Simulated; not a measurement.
**SrSb₂O₄ in 8 trial structures**

SrSb₂O₄ was placed in 8 structures, borrowed from other compounds or built from prototypes, and relaxed with PBEsol and then r2SCAN+rVV10, symmetry kept. Energies are static, from a final single point; gaps are the least over its mesh and special points. No spin polarisation and no zero-point or thermal terms; whether a cell exists isn't addressed.

```
                  start  ends in  volume (Å³/atom)  energy, r2SCAN+rVV10 (meV/atom)  gap, r2SCAN+rVV10 (eV)  shaken (PBEsol)
CdIn2Se4 type (No. 111)    P-42m             21.28                              474                   metal    falls 283 meV
  CdGa2S4 type (No. 82)      I-4             22.63                              483                    0.16    falls 305 meV
MgIn2Se4 type (No. 166)     R-3m             18.07                                0                    2.30     falls 13 meV
   NaMn2O4 type (No. 2)     P2/m             17.32                              421                   metal    falls 256 meV
  TiCr2S4 type (No. 12)     C2/m             15.67                               63                    2.78     falls 48 meV
 SrAl2Te4 type (No. 97)     I422             16.94                              656                    0.67    falls 590 meV
  CaY2Te4 type (No. 10)     P2/m             17.32                              421                   metal    falls 284 meV
  MnGa2S4 type (No. 82)      I-4             22.62                              483                    0.15    falls 375 meV
```
Energies count from the lowest cell; the last column tells what a randomly displaced small cell does when relaxed without symmetry, which tests only the distortions that fit it.

Of the symmetric cells the lowest is the one started from MgIn2Se4 type (No. 166), which ends in R-3m (No. 166), 63 meV an atom below the next (TiCr2S4 type (No. 12)). With PBEsol alone and the shaken cells counted, the lowest of the cells computed is the shaken one from SrAl2Te4 type (No. 97) (P1), about 21 meV an atom below the lowest symmetric cell, that from MgIn2Se4 type (No. 166). Other structures, not tried here, could lie lower.

The start from CaY2Te4 type (No. 10) relaxes into the same structure as NaMn2O4 type (No. 2). The start from CdGa2S4 type (No. 82) relaxes into the same structure as MnGa2S4 type (No. 82). The cells shaken are PBEsol's, whose volumes can differ from those tabled by ten per cent. The falls are PBEsol's, in meV an atom on the shaken cell's own mesh; a cell that falls isn't a minimum, and its place in the table may change once it distorts.

The cells in order of energy (the first three):
- MgIn2Se4 type (No. 166): R-3m, 18.07 Å³ an atom. Around Sr lie 8 O at 2.51–2.92 Å; around Sb lie 4 O at 1.90–2.23 Å; around O lie 3 Sb at 2.23 Å and 1 Sr at 2.92 Å; around O lie 1 Sb at 1.90 Å and 3 Sr at 2.51 Å.
- TiCr2S4 type (No. 12): C2/m, 15.67 Å³ an atom. Sr is surrounded by 6 O at 2.51–2.59 Å; Sb is surrounded by 5 O at 2.05–2.25 Å; O is surrounded by 2 Sb at 2.19 Å and 2 Sr at 2.51 Å; O is surrounded by 3 Sb at 2.05–2.25 Å and 1 Sr at 2.59 Å.
- NaMn2O4 type (No. 2): P2/m, 17.32 Å³ an atom. Sr is surrounded by 6 O at 2.55–2.58 Å; Sb is surrounded by 6 O at 2.32 Å; Sb is surrounded by 6 O at 2.31–2.44 Å; O is surrounded by 3 Sb at 2.31–2.32 Å and 1 Sr at 2.55 Å; O is surrounded by 3 Sb at 2.32–2.44 Å and 2 Sr at 2.58 Å.

The lowest symmetric cell:
```
Sr Sb O
1.0
     1.92340    1.11047    9.87118
    -1.92340    1.11047    9.87118
     0.00000   -2.22095    9.87118
Sr Sb O
1 2 4
Direct
  0.00000 0.00000 0.00000
  0.77006 0.77006 0.77006
  0.22994 0.22994 0.22994
  0.90154 0.90154 0.90154
  0.70581 0.70581 0.70581
  0.09846 0.09846 0.09846
  0.29419 0.29419 0.29419
```

No spin-orbit coupling is included; it can move band edges with weight on the heavy atoms by tenths of an eV.

Wall times with 7 atoms in the input: r2SCAN+rVV10 single point (8 runs), 11 to 49 s each; r2SCAN+rVV10 relaxation (8 runs), 35 s to 2.1 min each; PBEsol relaxation (16 runs), 22 s to 5.7 min each. They ran on 4 threads of various Arm Neoverse and Intel Xeon processors. Launch command: `dft run input.yaml --threads 4 --pin off --max-ram 4608MiB --backend cpu --events-out ev --progress --plain --runs-dir out`. The times give a sense of scale, and aren't a controlled comparison. The hosts were shared, so the times are rough. The program was a development build.
